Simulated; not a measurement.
**Ru, beta-Sn type: geometry optimisation**

Level of theory: DFT, PBEsol, plane waves (420 eV) with PAW, scalar-relativistic. (PAW data from PBE, frozen cores regenerated.)

k-point mesh 14×14×10, Fermi-Dirac smearing 0.1 eV, no spin polarisation. Cell and atoms relax.

Starting structure:

```cif
data_structure
_symmetry_space_group_name_H-M 'P 1'
_symmetry_Int_Tables_number 1
_cell_length_a 3.5676
_cell_length_b 3.5676
_cell_length_c 3.5676
_cell_angle_alpha 97.454
_cell_angle_beta 97.454
_cell_angle_gamma 137.779
_cell_volume 28.47
loop_
_atom_site_label
_atom_site_type_symbol
_atom_site_fract_x
_atom_site_fract_y
_atom_site_fract_z
_atom_site_occupancy
Ru1 Ru 0.00000 0.00000 0.00000 1
Ru2 Ru 0.75000 0.25000 0.50000 1
```

**Question.** What cell does the relaxation end in?

**Answer.** Cmcm with a = 2.692 Å, b = 7.927 Å, c = 2.675 Å; 14.27 Å³ per atom against 14.23 at the start (0.3 %).

The cell has left the beta-Sn structure type; it ends in Cmcm.

**Question.** How much energy does the relaxation gain?

**Answer.** 664.4 meV per atom.

Path of the relaxation (the plane waves are chosen anew near the end, which can shift the energy a little):

```csv
step,E − E(final) (meV/atom),V (Å³/atom),P (GPa),max force (eV/Å)
0,664.36,14.233,12.34,0.004
1,644.05,15.301,-7.24,0.004
2,633.02,14.949,-1.42,0.005
3,629.29,14.949,-1.03,0.015
4,619.26,14.892,1.17,0.151
5,585.09,14.827,1.46,0.333
6,488.75,14.749,-0.21,0.415
7,341.13,14.537,0.09,0.328
8,197.37,14.247,3.11,0.178
9,71.76,14.079,2.34,0.098
10,56.31,14.166,-2.91,0.172
11,41.89,14.044,0.79,0.043
12,41.09,14.068,-0.04,0.004
13,41.08,14.067,-0.01,0.001
14,6.12,14.067,4.23,0.009
15,0.18,14.229,0.77,0.020
16,0.05,14.269,0.03,0.004
17,0.05,14.271,0.03,0.004
18,0.05,14.272,0.00,0.000
19,0.00,14.272,0.00,0.000
```

The k-point mesh keeps fewer symmetry operations than the starting structure has, so the cell can leave it.

The PBEsol relaxation behind this (2 atoms in its input) took 87 s (wall time) on 2 threads of Intel Xeon 6975P-C (Granite Rapids). The host was shared with other jobs. The program was a development build.
